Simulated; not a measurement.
Level of theory: DFT PBE, scalar-relativistic, plane waves, PAW. Cutoff 420 eV, Γ-centred meshes of about 0.25 Å⁻¹ or finer for metals and 0.3 Å⁻¹ for insulators (2π included), Gaussian smearing. No spin polarisation.

All energies are static (0 K, no zero-point motion).

Two relaxed structures of Ti₃Ge₄:

A. Space group C2/m (No. 12), monoclinic, a = 14.885 Å, b = 3.647 Å, c = 4.884 Å, β = 107.8°. Around Ti on a site of symmetry m lie 6 Ge at 2.63–2.76 Å, 2 Ti at 2.97 Å, 1 Ge at 3.03 Å and 3 Ti at 3.24–3.25 Å; Ti on a site of symmetry 2/m has 6 Ge at 2.60–2.73 Å and 2 Ti at 3.24 Å; around Ge on its first site lie 2 Ge at 2.59 Å, 4 Ti at 2.63–2.76 Å and 1 Ti at 3.03 Å; Ge on its second site is surrounded by 2 Ge at 2.59 Å and 5 Ti at 2.60–2.71 Å.

B. Space group P6/mmm (No. 191), hexagonal, a = 5.367 Å, c = 4.729 Å. Ti has 4 Ti at 2.68 Å and 8 Ge at 2.83–2.93 Å; around Ge on a site of symmetry 6mm lie 2 Ge at 2.34–2.39 Å, 6 Ti at 2.93 Å and 6 Ge at 3.32 Å; around Ge on a site of symmetry -6m2 lie 6 Ti at 2.83 Å, 3 Ge at 3.10 Å and 6 Ge at 3.32 Å.

**Question.** Which is lower in energy, and by how much?

**Answer.** A is lower, by 33 meV/atom. A has space group C2/m (No. 12), 18.0 Å³/atom and no gap on its mesh; B has space group P6/mmm (No. 191), 16.9 Å³/atom and no gap. Counting Ge atoms around Ti (those within 1.25 times the shortest such distance or 1.15 times the sum of covalent radii, 1.27 where that leaves under three; a plus sign parts nearer from farther groups; a slash parts the counts of unlike sites), A has Ti 6/6+1 and B has Ti 8. A and B both hold Ge–Ge chains. The lower one is the more open, so pressure narrows the difference. Both come from trial cells of a structure search, whose lowest cell (C2/m, 16.4 Å³/atom) lies 75 meV/atom below the lower of the two.

Trial moments fell under 0.15 μB along the way in C2/m and P6/mmm; another start might hold them. Cells relaxed within their symmetry can be saddle points. Some structure types and database cells were kept out of the candidates from the start, so a known form may be missing.

Wall times with 7 atoms in the input, where recorded: PBE single point (2 runs), 20 to 52 s each; PBE cell relaxation (3 runs), 42 s to 4.1 min each. They ran on one thread of Intel Xeon 6975P-C (Granite Rapids). Launch command: `dft run input.yaml --threads 1 --pin off --max-ram 2560MiB --backend cpu --events-out ev --progress --plain --runs-dir out`. Each time covers all that its run computed. The hosts were shared, so the times are rough. The program was a development build.
